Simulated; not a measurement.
Kick test of a cell of K2Te

The cell was found from a structure generator's guess, not taken from experiment.

Level of theory: DFT PBE, scalar-relativistic, plane waves, PAW. Plane waves to 420 eV, a k mesh through Γ of 6×6×4 on the computed 6-atom cell and Gaussian smearing (0.02 eV); no spin polarisation.

The cell below (6 atoms, space group P6_3/mmc (No. 194)) is relaxed within its symmetry.

```yaml
crystal:
  lattice:
    - [5.87158, 0.00000, 0.00000]
    - [-2.93579, 5.08494, 0.00000]
    - [0.00000, 0.00000, 7.83010]
  atoms:
    - { symbol: K, position: [0.00000, 0.00000, 0.00000] }
    - { symbol: K, position: [0.00000, 0.00000, 0.50000] }
    - { symbol: K, position: [0.33333, 0.66667, 0.75000] }
    - { symbol: K, position: [0.66667, 0.33333, 0.25000] }
    - { symbol: Te, position: [0.33333, 0.66667, 0.25000] }
    - { symbol: Te, position: [0.66667, 0.33333, 0.75000] }
```

For the test a repeat of it with 12 atoms (edges 5.87, 7.83, 10.17 Å) was strained at random (σ = 1.5 % a component), the atoms were moved at random (σ = 0.10 Å), and all was relaxed again on a coarse 2×2×2 mesh (in the run’s order of axes) with 0.10 eV smearing, with no symmetry imposed.

Spin–orbit coupling, which can matter for Te, is left out.

Q: Does it come back?

A: It doesn't return. The energy falls by 30 meV/atom on that mesh, the volume changes by 8.3 %, and the end has space group Pnma (No. 62) at a loose tolerance. Relaxed again on a 4×6×4 mesh with 0.02 eV smearing, the new structure lies 37 meV/atom below the first (mesh in the axes of the run's cell; the cell below is made exact in the group named). Space group Pnma (No. 62), orthorhombic, a = 8.855 Å, b = 5.376 Å, c = 10.592 Å. K on its first site has 3 Te at 3.63–3.69 Å, 2 Te at 4.02 Å and 10 K at 4.09–4.73 Å; K on its second site is surrounded by 4 Te at 3.44–3.54 Å and 8 K at 4.02–4.36 Å; around Te lie 7 K at 3.44–3.69 Å and 2 K at 4.02 Å.

```xyz
12
Lattice="8.8551 0.0000 0.0000 0.0000 5.3759 0.0000 0.0000 0.0000 10.5922" Properties=species:S:1:pos:R:3 pbc="T T T"
K     8.6181    4.0319    8.7742
K     0.2370    1.3440    1.8180
K     4.1906    4.0319    7.1141
K     4.6645    1.3440    3.4781
K     5.7229    1.3440    9.8406
K     7.5597    4.0319    4.5445
K     3.1321    4.0319    0.7516
K     1.2954    1.3440    6.0477
Te    2.2191    1.3440    9.3658
Te    2.2085    4.0319    4.0697
Te    6.6360    4.0319    1.2264
Te    6.6466    1.3440    6.5225
```

Wall time of the runs, where recorded: PBE single point (12 atoms), 3.1 s; PBE cell relaxation (3 runs, 6 to 12 atoms), 5.1 s to 2.8 min each. They ran on 4 threads of Arm Neoverse V2. Launch command: `dft run input.yaml --threads 4 --pin off --max-ram 8192MiB --backend cpu --events-out ev --progress --plain --runs-dir out`. The times give a sense of scale, and aren't a controlled comparison. The hosts were shared, and the program was a development build.
